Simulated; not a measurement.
# B (P4/mmm): notebook

One crystal, B, is run at these levels: BLYP, r2SCAN; tasks: relaxation of cell and atoms.

All numbers are computed with an electronic-structure code; they aren't measurements. Logs are shortened: lines on timing, memory, paths and dates and some standing lists are left out, and cuts for length are marked.

**1. The crystal as given**

The structure is tetragonal, space group P4/mmm (No. 123). Conventional cell: a = 2.346 Å, b = 2.346 Å, c = 1.586 Å, α = 90.00°, β = 90.00°, γ = 90.00°. B (site symmetry 4/mmm) has 2 B at 1.59 Å as nearest neighbours.

The cell was built by a generator and needn't be a form met in nature.

**2. Relaxation of cell and atoms, BLYP**

Contents of input.yaml:

```yaml
crystal:
  lattice:
    - [2.34611, 0.0, 0.0]
    - [0.0, 2.34611, 0.0]
    - [0.0, 0.0, 1.58579]
  atoms:
    - { symbol: B, position: [0.5, 0.5, 0.5] }
hamiltonian:
  xc: blyp
  pseudopotentials: { kind: paw }
kpoints:
  mp_grid: { grid: [11, 11, 16] }
scf:
  occupations: { method: fermi_dirac, width: 0.05 }
output:
  forces: true
  stress: true
  eigenvalues: true
relax:
  f_tol: 0.01
  max_steps: 40
  cell: { stress_tol: 0.05 }
```

Potentials or basis: built-in PAW.

The run is started by

```bash
$ dft run input.yaml --threads 2 --pin off --max-ram 5632MiB --backend cpu --events-out ev --progress --plain --runs-dir out
```

The program printed:

```text
Warning: RAYON_NUM_THREADS=2 ignored (pool sized by the plan → 2); use --threads N
Engine: dft, x86_64-unknown-linux-gnu
Pseudopotentials: kind: paw
Pseudopotential: B, paw, valence charge 3, recommended cutoff 420 eV (normal), B.paw
Functional definition: BLYP
  parameter beta = 0.0042
  parameter a = 0.04918
  parameter b = 0.132
  parameter c = 0.2533
  parameter d = 0.349
  exchange = b88_x(beta = beta)
  correlation = lyp_c(a = a, b = b, c = c, d = d)
Crystal: 1 atoms, lattice volume = 8.729 Å³
Basis set: ecut = 420 eV, 177 PW (Γ), exchange–correlation on 32×32×24 points (8 copies of the dense FFT grid, shifted against one another)
Bands: 6, of which v1, the nominal top of the filled ones, is band 2 counted from 1 (1 counted from 0)
Symmetry: 16 space group operations
Space group: P4/mmm (ITA 123), of the structure as read, at distance tolerance 2.1e-5 Å
k-points: 189 of 1936
Non-local potential: B, projectors of the file, l = 0: 2, l = 1: 2, l = 2: 1
PAW form: soft (Blöchl's): semilocal exchange-correlation on the pseudo side does not see the compensation charge
PAW frozen core: B, regenerated for the run's functional, and the local potential with it (the file was generated under x = pbe(κ = 0.804, μ = 0.2195149727645171), c = pbe(β = 0.06672455060314922))
PAW one-centre angular grid: B, 110 points (default); XC on 64 Gauss nodes
Initial density: superposition of atomic densities (neutral atoms: chi_scale 0, normalization atom), corrected by the library's trained network
Initial wavefunctions: pseudopotential atomic-orbital guess
Functional: x = b88, c = lyp
SCF iter   1: F=—  HF=-155.370073 eV  |F-HF|=—  |Δ(HF+E_count)|=         —  Δρ=1.61e-2  dr2=2.40e-2  ethr=1.77e-3  ⟨swp⟩=5.3  Hψ=9048  notcnv=0
preconditioner: auto → none  [metal: Δε(μ)=0.034 eV  Ē_g=20.601 eV  σ=0.050 eV  W_gap=0.17  n_scr=0 (ndim 8)  ℏωp=21.8 eV  f_vac=0.000  D(μ)=0.23/eV (n_scr^D=0)]
SCF iter   2: F=—  HF=-155.360678 eV  |F-HF|=—  |Δ(HF+E_count)|=   9.39e-3  Δρ=5.79e-3  dr2=3.15e-3  ethr=8.00e-4  ⟨swp⟩=2.0  Hψ=2991  notcnv=0  defer=18
SCF iter   3: F=—  HF=-155.359515 eV  |F-HF|=—  |Δ(HF+E_count)|=   1.16e-3  Δρ=5.94e-4  dr2=1.22e-5  ethr=1.05e-4  ⟨swp⟩=2.8  Hψ=2014  notcnv=0  defer=91
SCF iter   4: F=—  HF=-155.359510 eV  |F-HF|=—  |Δ(HF+E_count)|=   5.26e-6  Δρ=1.83e-4  dr2=2.72e-6  ethr=4.06e-7  ⟨swp⟩=2.2  Hψ=1300  notcnv=0  defer=91
SCF iter   5: F=—  HF=-155.359509 eV  |F-HF|=—  |Δ(HF+E_count)|=   9.19e-7  Δρ=5.07e-5  dr2=2.03e-7  ethr=9.06e-8  ⟨swp⟩=1.2  Hψ=1088  notcnv=0  defer=91
SCF iter   6: F=-155.359509 eV  HF=-155.359509 eV  |F-HF|=1.03e-9  |Δ(HF+E_count)|=   7.00e-8  Δρ=5.22e-6  dr2=2.19e-9  ethr=3.33e-9  ⟨swp⟩=5.9  Hψ=5169  notcnv=0
SCF 1 converged in 6 iterations: F = -155.359509 eV  dr2 = 2.19e-9
relax step   1: F+E_penalty+E_count = -155.35950901 eV  Δ(F+E_penalty+E_count) = +0.000e0 eV  max|allowed force component| = 0.000e0 eV/Å  Δτ_max = 0.0000 Å  P = +3.755 GPa  Ω = 8.729 Å³  (6 SCF iters, dr2 threshold 1.00e-7 eV, accepted)
Crystal: 1 atoms, lattice volume = 9.307 Å³
Basis set: ecut = 420 eV, 181 PW (Γ), exchange–correlation on 32×32×24 points (8 copies of the dense FFT grid, shifted against one another)
Initial density: handed on by an earlier stage of this run
Initial wavefunctions: those handed on with the density
iter 1 solved again at ethr=5.50e-5 eV; its pass at ethr=3.10e-3 eV (dr2=1.65e-3 eV) is discarded
SCF iter   1: F=—  HF=-155.386822 eV  |F-HF|=—  |Δ(HF+E_count)|=         —  Δρ=4.70e-3  dr2=1.59e-3  ethr=5.50e-5  ⟨swp⟩=1.0  Hψ=12040  notcnv=0
preconditioner: auto → none  [insulator: Δε(μ)=0.126 eV  Ē_g=19.987 eV  σ=0.050 eV  W_gap=0.54  n_scr=0 (ndim 8)  ℏωp=21.1 eV  f_vac=0.000  D(μ)=0.19/eV (n_scr^D=0)  ε∞_Penn≈2.1]
SCF iter   2: F=—  HF=-155.387070 eV  |F-HF|=—  |Δ(HF+E_count)|=   2.48e-4  Δρ=2.45e-3  dr2=3.51e-4  ethr=5.30e-5  ⟨swp⟩=1.0  Hψ=1134  notcnv=0
SCF iter   3: F=—  HF=-155.387228 eV  |F-HF|=—  |Δ(HF+E_count)|=   1.58e-4  Δρ=2.34e-4  dr2=2.33e-6  ethr=1.17e-5  ⟨swp⟩=1.9  Hψ=1356  notcnv=0
SCF iter   4: F=—  HF=-155.387243 eV  |F-HF|=—  |Δ(HF+E_count)|=   1.51e-5  Δρ=1.02e-5  dr2=4.67e-9  ethr=3.33e-9  ⟨swp⟩=5.4  Hψ=5871  notcnv=0
SCF iter   5: F=-155.387243 eV  HF=-155.387243 eV  |F-HF|=7.40e-11  |Δ(HF+E_count)|=   8.97e-9  Δρ=8.80e-7  dr2=3.38e-11  ethr=1.56e-10  ⟨swp⟩=1.1  Hψ=3118  notcnv=0
SCF 2 converged in 5 iterations: F = -155.387243 eV  dr2 = 3.38e-11
[... 48 lines left out ...]
SCF iter   4: F=—  HF=-155.396764 eV  |F-HF|=—  |Δ(HF+E_count)|=   2.55e-8  Δρ=1.27e-6  dr2=5.40e-11  ethr=8.39e-11  ⟨swp⟩=2.0  Hψ=1417  notcnv=0
SCF iter   5: F=-155.396764 eV  HF=-155.396764 eV  |F-HF|=5.68e-13  |Δ(HF+E_count)|=  1.93e-10  Δρ=5.84e-8  dr2=1.33e-13  ethr=1.00e-12  ⟨swp⟩=5.1  Hψ=3072  notcnv=0
SCF 7 converged in 5 iterations: F = -155.396764 eV  dr2 = 1.33e-13
relax step   7: F+E_penalty+E_count = -155.39676402 eV  Δ(F+E_penalty+E_count) = -3.750e-3 eV  max|allowed force component| = 0.000e0 eV/Å  Δτ_max = 0.0000 Å  P = +0.328 GPa  Ω = 9.996 Å³  stress off target by 4.31e-1 GPa  SCF on the basis re-selected at this cell (its energy is not comparable with the rows above)  (5 SCF iters)
basis re-selected at this cell: Δ(F+E_penalty+E_count) = -3.750e-3 eV, ΔP = +0.324 GPa vs the last step (what re-selecting the basis moved, of the pressure what is left beyond the Pulay correction that the steps carried, after the strain that the cell walked since its last selection, with what the two solves' SCF thresholds leave and, on support functions, any second-order correction that the steps lacked; it is no measure of the basis error at this ecutwfc). The dense FFT grid was sized anew with the basis: this SCF ran on 18×18×12 points, the steps before it on 16×16×12, so part of this shift can come from that change (see relax.cell in the input reference). This SCF's stress stands 4.31e-1 GPa from its target on what of the cell is left free (relax.cell.stress_tol is 5.00e-2 GPa) and its largest allowed force component is 0.00e0 eV/Å (relax.f_tol is 1.00e-2 eV/Å): not within both, so this SCF does not close the relaxation
Crystal: 1 atoms, lattice volume = 10.111 Å³
iter 1 solved again at ethr=3.06e-6 eV; its pass at ethr=3.10e-3 eV (dr2=9.17e-5 eV) is discarded
SCF iter   1: F=—  HF=-155.396792 eV  |F-HF|=—  |Δ(HF+E_count)|=         —  Δρ=8.55e-4  dr2=8.62e-5  ethr=3.06e-6  ⟨swp⟩=2.1  Hψ=11374  notcnv=0
preconditioner: auto → none  [metal: Δε(μ)=0.005 eV  Ē_g=19.228 eV  σ=0.050 eV  W_gap=0.02  n_scr=0 (ndim 8)  ℏωp=20.2 eV  f_vac=0.000  D(μ)=0.39/eV (n_scr^D=4)]
SCF iter   2: F=—  HF=-155.396772 eV  |F-HF|=—  |Δ(HF+E_count)|=   1.97e-5  Δρ=3.70e-4  dr2=1.24e-5  ethr=2.87e-6  ⟨swp⟩=1.1  Hψ=1148  notcnv=0
SCF iter   3: F=—  HF=-155.396774 eV  |F-HF|=—  |Δ(HF+E_count)|=   2.12e-6  Δρ=7.60e-5  dr2=2.76e-7  ethr=4.13e-7  ⟨swp⟩=1.6  Hψ=1267  notcnv=0
SCF iter   4: F=-155.396775 eV  HF=-155.396775 eV  |F-HF|=1.00e-10  |Δ(HF+E_count)|=   2.04e-7  Δρ=2.19e-6  dr2=4.67e-10  ethr=3.33e-9  ⟨swp⟩=5.0  Hψ=5670  notcnv=0
SCF 8 converged in 4 iterations: F = -155.396775 eV  dr2 = 4.67e-10
relax step   8: F+E_penalty+E_count = -155.39677463 eV  Δ(F+E_penalty+E_count) = -1.061e-5 eV  max|allowed force component| = 0.000e0 eV/Å  Δτ_max = 0.0000 Å  P = +0.018 GPa  Ω = 10.111 Å³  energy of the carried Pulay correction = -1.473e-4 eV  (4 SCF iters, dr2 threshold 1.00e-7 eV, accepted)
iter 1 solved again at ethr=1.60e-6 eV; its pass at ethr=3.10e-3 eV (dr2=4.81e-5 eV) is discarded
SCF iter   1: F=—  HF=-155.396929 eV  |F-HF|=—  |Δ(HF+E_count)|=         —  Δρ=2.50e-5  dr2=6.76e-9  ethr=1.60e-6  ⟨swp⟩=2.2  Hψ=12219  notcnv=0
eigensolver tolerance schedule: the retry pair's looser diagonalisation over-reported the residual by 7114.19 of it (diagonalisation noise at an unbounded share of the residual, at the tolerance the schedule requests for it); recorded, not acted on — ethr = c·dr2/N_el stays at c = 1.0e-1
preconditioner: auto → none  [metal: Δε(μ)=0.006 eV  Ē_g=19.230 eV  σ=0.050 eV  W_gap=0.03  n_scr=0 (ndim 8)  ℏωp=20.2 eV  f_vac=0.000  D(μ)=0.39/eV (n_scr^D=4)]
SCF iter   2: F=—  HF=-155.396922 eV  |F-HF|=—  |Δ(HF+E_count)|=   6.82e-6  Δρ=1.29e-5  dr2=1.84e-9  ethr=2.25e-10  ⟨swp⟩=2.2  Hψ=1455  notcnv=0
SCF iter   3: F=—  HF=-155.396922 eV  |F-HF|=—  |Δ(HF+E_count)|=   4.06e-8  Δρ=1.33e-6  dr2=1.41e-10  ethr=6.12e-11  ⟨swp⟩=2.0  Hψ=1420  notcnv=0
SCF iter   4: F=—  HF=-155.396922 eV  |F-HF|=—  |Δ(HF+E_count)|=  2.53e-12  Δρ=6.04e-7  dr2=2.10e-11  ethr=4.71e-12  ⟨swp⟩=1.0  Hψ=1139  notcnv=0
SCF iter   5: F=-155.396922 eV  HF=-155.396922 eV  |F-HF|=1.14e-13  |Δ(HF+E_count)|=  2.77e-11  Δρ=2.88e-8  dr2=2.93e-14  ethr=1.00e-12  ⟨swp⟩=4.7  Hψ=2877  notcnv=0
SCF 9 converged in 5 iterations: F = -155.396922 eV  dr2 = 2.93e-14
relax step   9: F+E_penalty+E_count = -155.39692207 eV  Δ(F+E_penalty+E_count) = -1.474e-4 eV  max|allowed force component| = 0.000e0 eV/Å  Δτ_max = 0.0000 Å  P = +0.024 GPa  Ω = 10.111 Å³  stress off target by 2.65e-2 GPa  SCF on the basis re-selected at this cell (its energy is not comparable with the rows above)  (5 SCF iters)
basis re-selected at this cell: Δ(F+E_penalty+E_count) = -1.474e-4 eV, ΔP = +0.006 GPa vs the last step (what re-selecting the basis moved, of the pressure what is left beyond the Pulay correction that the steps carried, after the strain that the cell walked since its last selection, with what the two solves' SCF thresholds leave and, on support functions, any second-order correction that the steps lacked; it is no measure of the basis error at this ecutwfc). This SCF's stress stands 2.65e-2 GPa from its target on what of the cell is left free (relax.cell.stress_tol is 5.00e-2 GPa) and its largest allowed force component is 0.00e0 eV/Å (relax.f_tol is 1.00e-2 eV/Å): within both
SCF converged after 5 iterations
Free energy (F): -155.396922 eV
Harris-Foulkes:  -155.396922 eV  (|F-HF|=1.14e-13)
Internal energy: -155.393853 eV  (E = F + TS)
E sigma→0 (E₀):  -155.395387 eV
Entropy (-TS):   -0.003069 eV (-3.069 meV/atom)
Fermi energy:    6.215423 eV
--- Per-component energies (eV) ---
  E_band       = 1.912192
  E_kinetic    = 44.817266
  E_local      = -33.010601  (includes V_loc(G=0)·N_el)
  E_nonlocal   = 13.870837
  E_hartree    = 7.173061
  E_xc         = -29.931306
  E_vxc        = -35.078942  (∫ρ·V_xc dr)
  E_paw        = -80.089213  (= ΣΔE_a)
  E_vpaw       = -3.032486  (= ΣTr[D̂ρ^β])
  E_aug_tail   = -0.000003  (compensation charges beyond the density's cutoff)
  E_ewald      = -78.224658
  E_core_change = 0.000764  (= ΣΔE_core)
  E_smearing   = -0.003069  (= −TS)
  E_closure    = 0.000000  (closes the sum)
  Σ components = -155.396922   (vs F -155.396922, Δ=0.00e0)
--- Forces (eV/Å), atoms counted from 1 ---
  atom   1  B     -0.00000000    -0.00000000    -0.00000000
  max |Σ_I F_I| component: 6.71e-30 eV/Å
--- Stress (GPa, compression-positive) ---
        0.026538       0.000000      -0.000000
        0.000000       0.026538      -0.000000
       -0.000000      -0.000000       0.018904
  P = ⅓ Tr σ = 0.0240 GPa (0.240 kbar)
--- Band table (eV; the first three rows and the last of 189) ---
  k-point 0: bands = ["-6.3183", "9.2102", "9.2102", "19.3032", "19.3061", "33.3544"]
  k-point 1: bands = ["-6.1456", "9.4247", "9.4247", "19.1998", "19.5419", "32.2906"]
  k-point 2: bands = ["-5.6319", "10.0647", "10.0647", "18.8045", "20.2493", "30.1616"]
  k-point 188: bands = ["3.3743", "13.6324", "13.8649", "18.3768", "21.6105", "21.8395"]
--- Relaxed structure (7 steps of the walk, 7 accepted, 2 SCFs on fresh bases) ---
  F+E_penalty+E_count = -155.39692207 eV   max|allowed force component| = 0.000e0 eV/Å   (the final SCF, on the basis selected at the relaxed cell)
  cell:  # Å, volume = 10.1110 Å³
    - [2.5342560622103507, 4.526216687254155e-34, 0.0]
    - [4.526216687254155e-34, 2.5342560622103507, 0.0]
    - [0.0, 0.0, 1.5743161365947702]
  atoms:
    - { symbol: B, position: [0.49999999999999994, 0.49999999999999994, 0.5] }
```

Wall time 2 s (2 threads of AMD EPYC 9R45 (Zen 5), shared host); peak memory 0.33 GiB.

What came out:

| Quantity | Value |
| --- | --- |
| Free energy | -155.3969 eV |
| Relaxed volume | 10.11 Å³/atom |
| Relaxed cell | a = 2.534 Å, b = 2.534 Å, c = 1.574 Å, α = 90.00°, β = 90.00°, γ = 90.00° |
| Space group after relaxing (to 0.05 Å) | P4/mmm (No. 123) |
| Energy gained by relaxing | 37.4 meV/atom |
| Ionic steps | 9 |
| Pressure after relaxing | 0.0 GPa |
| Band gap on the k mesh | none (metal or under the smearing width) |

The path:
| step | energy change (eV) | largest force (eV/Å) | volume (Å³) |
| --- | --- | --- | --- |
| 1 | 0.0000 | 0.0000 | 8.73 |
| 2 | -0.0277 | 0.0000 | 9.31 |
| 3 | -0.0332 | 0.0000 | 9.76 |
| 4 | -0.0335 | 0.0000 | 9.90 |
| 5 | -0.0335 | 0.0000 | 10.01 |
| 6 | -0.0335 | 0.0000 | 10.00 |
| 7 | -0.0373 | 0.0000 | 10.00 |
| 8 | -0.0373 | 0.0000 | 10.11 |
| 9 | -0.0374 | 0.0000 | 10.11 |

Final structure:
```
B
1.0
     2.53426    0.00000    0.00000
     0.00000    2.53426    0.00000
     0.00000    0.00000    1.57432
B
1
Direct
  0.50000 0.50000 0.50000
```

Caveat: the volume moved by over 15 %; the plane-wave basis is chosen anew once the cell has moved, so the energies of steps on either side of that aren't comparable; the PAW data sets come from PBE, with cores solved anew for the run's functional, which leaves a small shift of forces and pressure.

**3. Relaxation of cell and atoms, r2SCAN**

Changes to input.yaml since step 2:

```diff
@@ -8,3 +8,3 @@
 hamiltonian:
-  xc: blyp
+  xc: r2scan
   pseudopotentials: { kind: paw }
```

Potentials or basis: built-in PAW.

The run is started by

```bash
$ dft run input.yaml --threads 2 --pin off --max-ram 5632MiB --backend cpu --events-out ev --progress --plain --runs-dir out
```

It took 1.5 s on 2 threads of AMD EPYC 9R45 (Zen 5), shared host; peak memory 0.35 GiB.

Results (log left out):

| Quantity | Value |
| --- | --- |
| Free energy | -155.4760 eV |
| Relaxed volume | 8.82 Å³/atom |
| Relaxed cell | a = 2.362 Å, b = 2.362 Å, c = 1.580 Å, α = 90.00°, β = 90.00°, γ = 90.00° |
| Space group after relaxing (to 0.05 Å) | P4/mmm (No. 123) |
| Energy gained by relaxing | 1.1 meV/atom |
| Ionic steps | 4 |
| Pressure after relaxing | 0.0 GPa |
| Band gap on the k mesh | none (metal or under the smearing width) |

Step by step:
| step | energy change (eV) | largest force (eV/Å) | volume (Å³) |
| --- | --- | --- | --- |
| 1 | 0.0000 | 0.0000 | 8.73 |
| 2 | -0.0011 | 0.0000 | 8.80 |
| 3 | -0.0011 | 0.0000 | 8.82 |
| 4 | -0.0011 | 0.0000 | 8.82 |

Final structure:
```
B
1.0
     2.36228    0.00000    0.00000
     0.00000    2.36228    0.00000
     0.00000    0.00000    1.57987
B
1
Direct
  0.50000 0.50000 0.50000
```

Levels at points of the mesh, in eV from the Fermi level:
```csv
k point,band 1,band 2,band 3,band 4,band 5,band 6
"(0.00, 0.00, 0.00)",-14.86,4.67,4.67,14.61,16.06,28.20
"(0.00, 0.00, -0.50)",-6.37,1.72,14.77,14.77,22.48,27.47
```

Caveat: the plane-wave basis is chosen anew once the cell has moved, so the energies of steps on either side of that aren't comparable; the PAW data sets come from PBE, with cores solved anew for the run's functional, which leaves a small shift of forces and pressure.
